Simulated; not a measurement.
Method: DFT PBE, scalar-relativistic, plane waves, PAW. All cells share a 420 eV cutoff and Γ-centred k meshes spaced at most about 0.3 Å⁻¹ (about 0.25 or finer for metals, 2π included). No spin polarisation.

These are static total energies at zero pressure.

Question: Order these relaxed structures of Sn2GeSe2 by energy, lowest first, with the energy over the lowest of them.
A.

```cif
data_structure
_symmetry_space_group_name_H-M 'I4/mmm'
_symmetry_Int_Tables_number 139
_cell_length_a 5.6981
_cell_length_b 5.6981
_cell_length_c 8.5994
_cell_angle_alpha 90.000
_cell_angle_beta 90.000
_cell_angle_gamma 90.000
_cell_volume 279.21
loop_
_atom_site_label
_atom_site_type_symbol
_atom_site_symmetry_multiplicity
_atom_site_Wyckoff_symbol
_atom_site_fract_x
_atom_site_fract_y
_atom_site_fract_z
_atom_site_occupancy
Sn1 Sn 4 e 0.00000 0.00000 0.32467 1
Ge1 Ge 2 a 0.00000 0.00000 0.00000 1
Se1 Se 4 d 0.00000 0.50000 0.25000 1
```

B.

```cif
data_structure
_symmetry_space_group_name_H-M 'P6/mmm'
_symmetry_Int_Tables_number 191
_cell_length_a 5.2340
_cell_length_b 5.2340
_cell_length_c 5.7442
_cell_angle_alpha 90.000
_cell_angle_beta 90.000
_cell_angle_gamma 120.000
_cell_volume 136.28
loop_
_atom_site_label
_atom_site_type_symbol
_atom_site_symmetry_multiplicity
_atom_site_Wyckoff_symbol
_atom_site_fract_x
_atom_site_fract_y
_atom_site_fract_z
_atom_site_occupancy
Sn1 Sn 2 d 0.33333 0.66667 0.50000 1
Ge1 Ge 1 a 0.00000 0.00000 0.00000 1
Se1 Se 2 c 0.33333 0.66667 0.00000 1
```

Answer: A (0 meV/atom), B (128 meV/atom). Forms: A I4/mmm; B P6/mmm. Counting Ge or Se atoms around Sn (for each partner element, those within 1.25 times its shortest distance or 1.15 times the sum of covalent radii, where it is the nearest in units of that sum or under 1.3): A has Sn 5; B has Sn 2. Both come from invented guesses. The lowest form computed isn't among them: it has space group P-3m1 (No. 164), 25.6 Å³/atom and lies 191 meV/atom below the best shown. Even the lowest of the cells shown lies +0.06 eV/atom against the elements.

Cells relaxed within their symmetry can be saddle points. Some structure types and database cells were kept out of the candidates from the start, so a known form may be missing.
